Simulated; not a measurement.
The calculation used DFT PBE, scalar-relativistic, plane waves, PAW. All cells share a 420 eV cutoff and Γ-centred k meshes spaced at most about 0.3 Å⁻¹ (about 0.25 or finer for metals, 2π included). No spin polarisation.

These are static total energies at zero pressure.

Task: Which of these relaxed structures of Nb3H is the lowest in energy?
1.

```cif
data_structure
_symmetry_space_group_name_H-M 'Fm-3m'
_symmetry_Int_Tables_number 225
_cell_length_a 6.3254
_cell_length_b 6.3254
_cell_length_c 6.3254
_cell_angle_alpha 90.000
_cell_angle_beta 90.000
_cell_angle_gamma 90.000
_cell_volume 253.09
loop_
_atom_site_label
_atom_site_type_symbol
_atom_site_symmetry_multiplicity
_atom_site_Wyckoff_symbol
_atom_site_fract_x
_atom_site_fract_y
_atom_site_fract_z
_atom_site_occupancy
Nb1 Nb 4 b 0.50000 0.00000 0.00000 1
Nb2 Nb 8 c 0.25000 0.75000 0.75000 1
H1 H 4 a 0.00000 0.00000 0.00000 1
```

2.

```cif
data_structure
_symmetry_space_group_name_H-M 'I4/mmm'
_symmetry_Int_Tables_number 139
_cell_length_a 3.8717
_cell_length_b 3.8717
_cell_length_c 8.3968
_cell_angle_alpha 90.000
_cell_angle_beta 90.000
_cell_angle_gamma 90.000
_cell_volume 125.87
loop_
_atom_site_label
_atom_site_type_symbol
_atom_site_symmetry_multiplicity
_atom_site_Wyckoff_symbol
_atom_site_fract_x
_atom_site_fract_y
_atom_site_fract_z
_atom_site_occupancy
Nb1 Nb 4 d 0.00000 0.50000 0.25000 1
Nb2 Nb 2 b 0.50000 0.50000 0.00000 1
H1 H 2 a 0.00000 0.00000 0.00000 1
```

3.

```cif
data_structure
_symmetry_space_group_name_H-M 'P-1'
_symmetry_Int_Tables_number 2
_cell_length_a 4.7692
_cell_length_b 5.5671
_cell_length_c 5.5774
_cell_angle_alpha 63.517
_cell_angle_beta 64.704
_cell_angle_gamma 64.790
_cell_volume 114.65
loop_
_atom_site_label
_atom_site_type_symbol
_atom_site_symmetry_multiplicity
_atom_site_Wyckoff_symbol
_atom_site_fract_x
_atom_site_fract_y
_atom_site_fract_z
_atom_site_occupancy
Nb1 Nb 1 c 0.00000 0.50000 0.00000 1
Nb2 Nb 1 b 0.00000 0.00000 0.50000 1
Nb3 Nb 2 i 0.64858 0.99967 0.17575 1
Nb4 Nb 2 i 0.65537 0.50886 0.66746 1
H1 H 2 i 0.08127 0.87158 0.20150 1
```

Result: 3. The next of these, cell 1, lies 0.93 eV/atom higher. Forms: cell 3 P-1; cell 1 BiF3 (D0_3) type, Fm-3m; cell 2 TiAl3 (D0_22) type, I4/mmm. Counting Nb atoms around H (those within 1.25 times the shortest such distance or 1.15 times the sum of covalent radii; a plus sign parts nearer from farther groups): cell 3 has H 4; cell 1 has H 8+6; cell 2 has H 12. Origin: cell 1 and cell 2, invented; cell 3, invented, then shaken at random and relaxed again. Shaken at random and relaxed again, cell 2 falls into cell 3, 0.94 eV/atom lower, so it is a saddle point or a shallow minimum. The lowest form computed isn't among them: it has space group C2/c (No. 15), 14.3 Å³/atom and lies 4 meV/atom below the best shown.

The k mesh leaves some 4 meV/atom of noise in the energy of each metallic cell. With hydrogen, zero-point motion can shift such differences by 10 meV/atom or more. Cells without such a test can be saddle points. Some structure types and database cells were kept out of the candidates from the start, so a known form may be missing.
